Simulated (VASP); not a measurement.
# CaSe: self-consistent run

CaSe, Fm-3m (no. 225), 2 atoms in the cell. LDA, spin-orbit coupling; PAW potentials Se, Ca_sv (LDA set).

What the run is for: restart; Start: from scratch.

## Input

INCAR:
```
SYSTEM = CaSe
GGA = CA
LSORBIT = .TRUE.
MAGMOM = 0 0 0 0 0 0
LORBIT = 11
ISMEAR = 0
SIGMA = 0.03
LWAVE = .FALSE.
LCHARG = .FALSE.
ISIF = 2
PREC = Accurate
LASPH = .TRUE.
LREAL = .FALSE.
ALGO = Normal
EDIFF = 1E-6
NELM = 200
GGA_COMPAT = .FALSE.
ENCUT = 400
EFERMI = MIDGAP
```

KPOINTS:
```
k-points
0
Gamma
  7 7 7
```

POSCAR:
```
CaSe
1.0
    0.0000000000      2.9560000000      2.9560000000
    2.9560000000      0.0000000000      2.9560000000
    2.9560000000      2.9560000000      0.0000000000
Se Ca
1 1
Direct
    0.5000000000      0.5000000000      0.5000000000
    0.0000000000      0.0000000000      0.0000000000
```

Commands:
```
cat potpaw_LDA.64/Se/POTCAR potpaw_LDA.64/Ca_sv/POTCAR > POTCAR
mpirun -np 1 vasp_ncl > vasp.out
```

## Result

- Pressure (GPa): -2.91
- Gap on the mesh (eV): 1.782
- Fermi level (eV): 3.390

Levels at the zone centre (eV from the valence top there):

| 1 | 2 | 3 | 4 | 5 | 6 |
|---|---|---|---|---|---|
| 0.000 | 0.000 | 0.000 | 0.000 | 2.975 | 2.975 |

VASP 6.6.1 took 24 s on 1 core (Intel Xeon Platinum 8488C (Sapphire Rapids)), a shared host.
